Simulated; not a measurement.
TiAs:

```
Ti As
1.0
     0.00000    2.88157    2.88157
     2.88157    0.00000    2.88157
     2.88157    2.88157    0.00000
Ti As
1 1
Direct
  0.00000 0.00000 0.00000
  0.75000 0.75000 0.75000
```

The cell was built by a generator and needn't be a form met in nature.

* Program: an electronic-structure code
* Task: relaxation of cell and atoms
* Functional: HSEsol
* Potentials or basis: built-in PAW
* Cutoff: 420 eV (not typed: the program's choice for these potentials)
* k mesh: 4 × 4 × 4
* Occupations: fermi-dirac, width 0.05 eV
* Spin: no spin polarisation

At the start: volume 23.93 Å³/atom.

Question: Where does the relaxation end?

Answer: It ends after 4 steps and the volume is 22.86 Å³/atom (-4.5 %); space group F-43m (No. 216, to 0.05 Å).

Step by step:
| step | energy change (eV) | largest force (eV/Å) | volume (Å³) |
| --- | --- | --- | --- |
| 1 | 0.0000 | 0.0000 | 47.85 |
| 2 | -0.0256 | 0.0000 | 45.39 |
| 3 | -0.0261 | 0.0000 | 45.72 |
| 4 | -0.0258 | 0.0000 | 45.72 |

Final structure:
```yaml
crystal:
  lattice:
    - [0.00000, 2.83812, 2.83812]
    - [2.83812, 0.00000, 2.83812]
    - [2.83812, 2.83812, 0.00000]
  atoms:
    - { symbol: Ti, position: [0.00000, 0.00000, 0.00000] }
    - { symbol: As, position: [0.75000, 0.75000, 0.75000] }
```

Caveat: the k mesh is coarse (spacing up to 0.47 Å⁻¹), so the values aren't converged, least of all with exact exchange; the plane-wave basis is chosen anew once the cell has moved, so the energies of steps on either side of that aren't comparable; the PAW data sets come from PBE, with cores solved anew for the run's functional, which leaves a small shift of forces and pressure.

Timing: a run of the HSEsol cell relaxation behind this (2 atoms in its input) needed 37 s on 2 threads of Arm Neoverse V1, with a peak memory of 0.76 GiB. Launch command: `dft run input.yaml --threads 2 --pin off --max-ram 5632MiB --backend cpu --events-out ev --progress --plain --runs-dir out`. The host was shared with other jobs. The program was a development build.
